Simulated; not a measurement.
Method: DFT PBE, scalar-relativistic, plane waves, PAW. Settings: cutoff 420 eV, Γ-centred meshes spaced at most about 0.3 Å⁻¹, and about 0.25 Å⁻¹ or finer for metals (2π included), Gaussian smearing. No spin polarisation.

Temperature and zero-point effects are left out.

Question: Which of these relaxed structures of Zn₂CdTe₃ is the lowest in energy?
A.

```cif
data_structure
_symmetry_space_group_name_H-M 'I4/mmm'
_symmetry_Int_Tables_number 139
_cell_length_a 5.5540
_cell_length_b 5.5540
_cell_length_c 10.9771
_cell_angle_alpha 90.000
_cell_angle_beta 90.000
_cell_angle_gamma 90.000
_cell_volume 338.61
loop_
_atom_site_label
_atom_site_type_symbol
_atom_site_symmetry_multiplicity
_atom_site_Wyckoff_symbol
_atom_site_fract_x
_atom_site_fract_y
_atom_site_fract_z
_atom_site_occupancy
Zn1 Zn 4 e 0.50000 0.50000 0.25050 1
Cd1 Cd 2 b 0.50000 0.50000 0.00000 1
Te1 Te 4 d 0.00000 0.50000 0.25000 1
Te2 Te 2 a 0.00000 0.00000 0.00000 1
```

B.

```cif
data_structure
_symmetry_space_group_name_H-M 'P3m1'
_symmetry_Int_Tables_number 156
_cell_length_a 4.4673
_cell_length_b 4.4673
_cell_length_c 11.0010
_cell_angle_alpha 90.000
_cell_angle_beta 90.000
_cell_angle_gamma 120.000
_cell_volume 190.13
loop_
_atom_site_label
_atom_site_type_symbol
_atom_site_symmetry_multiplicity
_atom_site_Wyckoff_symbol
_atom_site_fract_x
_atom_site_fract_y
_atom_site_fract_z
_atom_site_occupancy
Zn1 Zn 1 a 0.00000 0.00000 0.00727 1
Zn2 Zn 1 c 0.66667 0.33333 0.32716 1
Cd1 Cd 1 b 0.33333 0.66667 0.66307 1
Te1 Te 1 a 0.00000 0.00000 0.76450 1
Te2 Te 1 b 0.33333 0.66667 0.40423 1
Te3 Te 1 c 0.66667 0.33333 0.08377 1
```

C.

```cif
data_structure
_symmetry_space_group_name_H-M 'P6/mmm'
_symmetry_Int_Tables_number 191
_cell_length_a 6.4131
_cell_length_b 6.4131
_cell_length_c 7.7488
_cell_angle_alpha 90.000
_cell_angle_beta 90.000
_cell_angle_gamma 120.000
_cell_volume 276.00
loop_
_atom_site_label
_atom_site_type_symbol
_atom_site_symmetry_multiplicity
_atom_site_Wyckoff_symbol
_atom_site_fract_x
_atom_site_fract_y
_atom_site_fract_z
_atom_site_occupancy
Zn1 Zn 2 e 0.00000 0.00000 0.66126 1
Cd1 Cd 1 a 0.00000 0.00000 0.00000 1
Te1 Te 3 f 0.50000 0.00000 0.00000 1
```

D.

```cif
data_structure
_symmetry_space_group_name_H-M 'P6/mmm'
_symmetry_Int_Tables_number 191
_cell_length_a 7.1721
_cell_length_b 7.1721
_cell_length_c 3.9353
_cell_angle_alpha 90.000
_cell_angle_beta 90.000
_cell_angle_gamma 120.000
_cell_volume 175.31
loop_
_atom_site_label
_atom_site_type_symbol
_atom_site_symmetry_multiplicity
_atom_site_Wyckoff_symbol
_atom_site_fract_x
_atom_site_fract_y
_atom_site_fract_z
_atom_site_occupancy
Zn1 Zn 2 c 0.33333 0.66667 0.00000 1
Cd1 Cd 1 a 0.00000 0.00000 0.00000 1
Te1 Te 3 g 0.50000 0.00000 0.50000 1
```

Answer: B. The next of these, A, lies 0.56 eV/atom higher. Forms: B P3m1; A I4/mmm; D P6/mmm; C P6/mmm. Counting Te atoms around Cd and Zn (those within 1.25 times the shortest such distance or 1.15 times the sum of covalent radii, 1.27 where that leaves under three; the shortest distance is added where it exceeds 1.18 times the sum of covalent radii): B has Zn 4, Cd 4; A has Zn 5, Cd 12 from 3.9 Å; D has Zn 6, Cd 12 from 4.1 Å; C has Zn 6 from 4.1 Å, Cd 6. All come from invented guesses.

These runs have no spin–orbit coupling, which can matter for Te. Cells relaxed within their symmetry can be saddle points. Some candidate types were left out of the draw beforehand, so a known form may be missing.
